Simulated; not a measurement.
The elements of this relaxed trial crystal are hidden behind letters.

```
lattice vectors (Å)
   6.6039    0.0000    0.0000
   0.0000    6.7132    0.0000
   0.0000    0.0000    3.7566
fractional positions
X 0.2600 0.3227 0.0000
X 0.7400 0.6773 0.0000
X 0.7600 0.1773 0.5000
X 0.2400 0.8227 0.5000
Z 0.0000 0.0000 0.0000
Z 0.5000 0.5000 0.5000
```

The calculation used an electronic-structure code, DFT PBE, scalar-relativistic, plane waves, PAW, and for the lanthanide a 4f-in-core norm-conserving potential. The final run on the 6-atom cell used 660 eV, a Γ-centred 6×6×8 mesh, 0.10 eV smearing and no spin polarisation.

* Space group: Pnnm (No. 58)
* Conventional cell: a = 6.604 Å, b = 6.713 Å, c = 3.757 Å
* Volume per atom: 27.76 Å³
* Density: 5.84 g/cm³
* Formation energy: +0.21 eV/atom
* Gap on the 6×6×8 mesh of the 6-atom cell: 0 eV (a metal)

Energies are uncorrected and count from the elements' standard states at the same level.

**Question.** X is a lanthanide and Z is a p-block element of period 2. Which elements are they?

**Answer.** X = Pr, Z = B, so the formula is Pr2B, here in the anti-CaCl2 type. Density times volume gives a mean mass of 5.84 × 27.76/1.6605 = 97.6 u per atom, and this set has 97.5 u. Pr has 3 B at 2.73–2.76 Å and 12 Pr at 3.76–4.18 Å; B is surrounded by 6 Pr at 2.73–2.76 Å. Other sets within the hints have nearly the same mass, so mass alone doesn't settle it; this one was computed.

A structure relaxed within its symmetry needn't be a true minimum. Another cell of the same search, in C2/m, lies 57 meV/atom lower, so this cell isn't the stable form at this level.

The lanthanide is trivalent by construction, without f bands, f moments or other valences. The reference runs of the other elements, and any phases without the lanthanide, used 420 eV, which shifts energies against them by under 10 meV/atom. The lanthanide's reference is the lowest of its hcp, dhcp and fcc cells.

Cost: 3 of the runs behind this (PBE cell relaxation; inputs of 3 to 6 atoms) needed 48 s to 5.8 min of wall time each, on one thread of Intel Xeon Platinum 8488C (Sapphire Rapids). Launch command: `dft run input.yaml --threads 1 --pin off --max-ram 2816MiB --backend cpu --events-out ev --progress --plain --runs-dir out`. The hosts were shared, so the times are rough. The program was a development build.
